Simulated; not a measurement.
# F started in the widest void in β-Si3N4, 43 atoms, charge −1 (first site at 0.068, 0.075, 0.448 in fractions of the cell)

All numbers come from an electronic-structure code (PAW, plane waves, no spin–orbit coupling) at the single k point (¼, ¼, ¼) without its symmetry partners. The atoms were relaxed with PBEsol in a fixed cell; other functionals are single points on those atoms unless said otherwise. The valence top and gap of the host come from its small cell on a dense mesh, with the band extrema sought between the mesh points, lined up by the mean potential, PBEsol gap 4.19 eV, HSE06 gap 5.76 eV. The charge correction uses an assumed dielectric constant of 8.

Relaxed structure:

```
Si N F
1.0
     7.62472    0.00000    0.00000
    -3.81236    6.60320    0.00000
     0.00000    0.00000    8.73130
Si N F
18 24 1
Direct
  0.17310 0.76654 0.08439
  0.17526 0.75614 0.41757
  0.17315 0.76653 0.75078
  0.23538 0.40775 0.08513
  0.20369 0.35882 0.41740
  0.23519 0.40761 0.74998
  0.59387 0.82869 0.08486
  0.58424 0.81840 0.41757
  0.59391 0.82869 0.75028
  0.82338 0.23518 0.25196
  0.82323 0.23529 0.58326
  0.82906 0.23560 0.91759
  0.76774 0.59581 0.25128
  0.76783 0.59587 0.58370
  0.76769 0.59573 0.91748
  0.40669 0.17063 0.25105
  0.40655 0.17051 0.58407
  0.40773 0.17443 0.91757
  0.33367 0.66741 0.08245
  0.32669 0.64720 0.41758
  0.33371 0.66735 0.75265
  0.66502 0.33532 0.24604
  0.66485 0.33536 0.58906
  0.66832 0.33555 0.91758
  0.33207 0.02854 0.08274
  0.34803 0.02404 0.41758
  0.33213 0.02846 0.75242
  0.97214 0.30106 0.08532
  0.96208 0.33499 0.41772
  0.97198 0.30123 0.74996
  0.70178 0.67435 0.08358
  0.69910 0.66934 0.41753
  0.70175 0.67432 0.75144
  0.66698 0.97058 0.25165
  0.66709 0.97063 0.58349
  0.67027 0.97279 0.91756
  0.02986 0.70216 0.24985
  0.02993 0.70230 0.58523
  0.02878 0.69946 0.91752
  0.31139 0.33551 0.24610
  0.31023 0.33446 0.58888
  0.30142 0.33041 0.91749
  0.05018 0.08252 0.41624
```

Chemical potentials μ are those of reference phases of the elements at zero temperature by the same functional (the usual solids, diamond for C, grey Sn, and the molecules H2, N2, O2, F2, Cl2, Br2 and S8).

| functional | E(defect) − E(host) − Σ nμ + q·E_VBM (eV) | monopole (eV) | alignment (eV) | formation energy at E_F = VBM (eV) | moment (μB) | wall time, shared host |
| --- | --- | --- | --- | --- | --- | --- |
| PBEsol | -0.02 | 0.33 | -0.15 | 0.16 | 0 (no spin) | 7.7 s on NVIDIA H100 (relaxation) |
| HSE06 | 1.01 | 0.33 | -0.13 | 1.21 | 0 (no spin) | 7 s on NVIDIA H100 |

HSE06 one-electron levels near the gap (the ten most localised at most), from the host's valence top, not corrected for the charge's images:

| level (eV) | spin | filling | atoms sharing it | element of the atom with most weight |
| --- | --- | --- | --- | --- |
| -0.23 | both | 2.00 | 4.7 | N |

All elements are taken at their own reference at once; growth conditions shift these energies, within the limits that competing phases set.

One k point and a cell of this size can leave errors of several tenths of an eV in such numbers.
